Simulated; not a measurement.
4 guesses for SnPb3S4 and where they end

Method: DFT PBE, scalar-relativistic, plane waves, PAW. Settings: cutoff 420 eV, Γ-centred meshes spaced at most about 0.3 Å⁻¹, and about 0.25 Å⁻¹ or finer for metals (2π included), Gaussian smearing. No spin polarisation in the final relaxations.

Each guess was relaxed in cell and atoms at zero pressure, within the symmetry of its start. Temperature and zero-point effects are left out. Coordination counts S atoms around Pb and Sn (those within 1.25 times the shortest such distance or 1.15 times the sum of covalent radii; the shortest distance is added where it is long for a bond). For orderings, «n of Z unlike» gives the unlike atoms among the Z nearest shared sites at the start, averaged over those sites.

```csv
guess,made from,start group,V start (Å³/atom),end group,V end (Å³/atom),coordination at the end,gap on mesh (eV),E over the lowest end (meV/atom)
1,"Sn/Pb on rock salt sites, 5.0 of 12 unlike",Cmmm,26.9,Cmmm,26.6,"Sn 6 from 3.0 Å, Pb 6 from 3.0 Å",0.04,0
2,"Sn/Pb on rock salt sites, 6.0 of 12 unlike",Pm-3m,26.9,Pm-3m,26.6,"Sn 6 from 3.0 Å, Pb 6 from 3.0 Å",0,1
3,"Sn/Pb on rock salt sites, 6.0 of 12 unlike",I4/mmm,26.9,I4/mmm,26.6,"Sn 6 from 2.9 Å, Pb 6 from 3.0 Å",0,0
4,"Sn/Pb on rock salt sites, 4.0 of 12 unlike",P4/mmm,26.9,?,?,?,?,?
```

Guess 4 as it starts:

```xyz
8
Lattice="4.2392 0.0000 0.0000 0.0000 4.2392 0.0000 0.0000 0.0000 11.9903" Properties=species:S:1:pos:R:3 pbc="T T T"
Sn    2.1196    2.1196    5.9952
Pb    0.0000    0.0000    2.9976
Pb    0.0000    0.0000    8.9927
Pb    2.1196    2.1196    0.0000
S     0.0000    0.0000    0.0000
S     2.1196    2.1196    2.9976
S     0.0000    0.0000    5.9952
S     2.1196    2.1196    8.9927
```

Q: Fill in the missing row: what does this guess relax into, and where does it rank?

A: It ends in Sn and Pb ordered on rock salt sites, space group P4/mmm (No. 123), with a = 4.223 Å, c = 11.945 Å, 26.6 Å³/atom and no gap. It lies 0 meV/atom over the lowest end, within the noise of guess 3 and within the noise of guess 2. Counting S atoms around Pb and Sn, this end has Sn 6 from 2.9 Å, Pb 6 from 3.0 Å and the lowest (guess 1) has Sn 6 from 3.0 Å, Pb 6 from 3.0 Å.

```
Sn Pb S
1.0
     4.22328    0.00000    0.00000
     0.00000    4.22328    0.00000
     0.00000    0.00000   11.94516
Sn Pb S
1 3 4
Direct
  0.50000 0.50000 0.50000
  0.00000 0.00000 0.25171
  0.00000 0.00000 0.74829
  0.50000 0.50000 0.00000
  0.00000 0.00000 0.00000
  0.50000 0.50000 0.25441
  0.00000 0.00000 0.50000
  0.50000 0.50000 0.74559
```

The zero of energy is the elements' standard structures at the same level; no fitted shifts are applied. The references include grey tin.

Q: Is the lowest end bound against the elements?

A: Yes: its formation energy is −0.51 eV/atom. A negative formation energy is needed for stability but isn't enough: competing phases decide.

These runs have no spin–orbit coupling, which can matter for Pb. The zero gap of P4/mmm, Pm-3m may come from the functional, which often closes small gaps. The reference form of S is held partly by dispersion forces, which this level lacks. Cells relaxed within their symmetry can be saddle points. A lower structure may well exist outside this small set. Some structure types and database cells were kept out of the candidates from the start, so a known form may be missing.

Time and hardware: 4 of the runs behind this (PBE cell relaxation; inputs of 8 atoms) needed 2.1 to 5.1 min of wall time each, on one thread of Intel Xeon at 2.5 GHz (Skylake/Cascade Lake). Launch command: `dft run input.yaml --threads 1 --pin off --max-ram 2560MiB --backend cpu --events-out ev --progress --plain --runs-dir out`. The hosts were shared, so the times are rough. The program was a development build.
